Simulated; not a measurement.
CuO: band structure with PBE+U

The system is CuO.

```
Cu O
1.0
     3.28802    0.00000    0.00000
    -1.64401    2.84751    0.00000
     0.00000    0.00000    5.38502
Cu O
2 2
Direct
  0.66667 0.33333 0.00000
  0.33333 0.66667 0.50000
  0.66667 0.33333 0.62520
  0.33333 0.66667 0.12520
```

Measurements of this composition are mostly on another form, of space group No. 15.

- Program: an electronic-structure code
- Task: band structure
- Functional: PBE
- Potentials or basis: built-in PAW
- Cutoff: 420 eV (not typed: the program's choice for these potentials)
- k mesh: 9 × 9 × 5
- Occupations: fermi-dirac, width 0.05 eV
- Spin: no spin polarisation
- Hubbard terms: Cu d U = 3 eV
- Path: [["G", "M", "K", "G", "A", "L", "H", "A"], ["L", "M"], ["K", "H"]]
- Points for each segment of the path: 14
- Hubbard projectors: ortho-atomic (the default)
- Double counting: fll (the default)

```json
{
 "Pressure": "-7.7 GPa",
 "Largest force": "0.070 eV/Å",
 "Band gap on the k mesh": "none (metal or under the smearing width)"
}
```

Forces on the atoms (eV/Å):
```
Cu   0.000  0.000 -0.070
Cu   0.000  0.000 -0.070
O    0.000  0.000  0.070
O    0.000  0.000  0.070
```

Stress tensor (GPa, compression positive):
```
-8.28  0.00  0.00
 0.00 -8.28  0.00
 0.00  0.00 -6.52
```

Levels at the corners of the path, in eV from the Fermi level:
```tsv
point	band 24	band 25	band 26	band 27	band 28	band 29
Γ	0.68	0.80	0.80	1.44	6.17	8.16
M	-1.15	-0.21	0.03	6.44	7.33	8.33
K	-0.71	-0.71	-0.65	8.25	8.25	8.48
Γ	0.68	0.80	0.80	1.44	6.17	8.16
A	0.42	0.42	0.42	3.82	3.82	10.73
L	-0.50	-0.47	-0.47	6.55	6.55	8.71
H	-1.26	-0.43	-0.43	8.49	8.49	8.84
A	0.42	0.42	0.42	3.82	3.82	10.73
L	-0.50	-0.47	-0.47	6.55	6.55	8.71
M	-1.15	-0.21	0.03	6.44	7.33	8.33
K	-0.71	-0.71	-0.65	8.25	8.25	8.48
H	-1.26	-0.43	-0.43	8.49	8.49	8.84
```

Eigenvalues of the final occupation matrices:
| site | spin | trace | eigenvalues |
| --- | --- | --- | --- |
| site 1 | 1 | 4.75 | 0.92 0.92 0.93 0.99 0.99 |
| site 2 | 1 | 4.75 | 0.92 0.92 0.93 0.99 0.99 |

Wall time 10 s on 2 threads of Arm Neoverse V1, on a shared host, peak memory 0.42 GiB.

Caveat: the pressure holds a Pulay correction of +0.6 GPa for the finite cutoff; the run has no spin polarisation; U without spin polarisation on a metal has little footing.
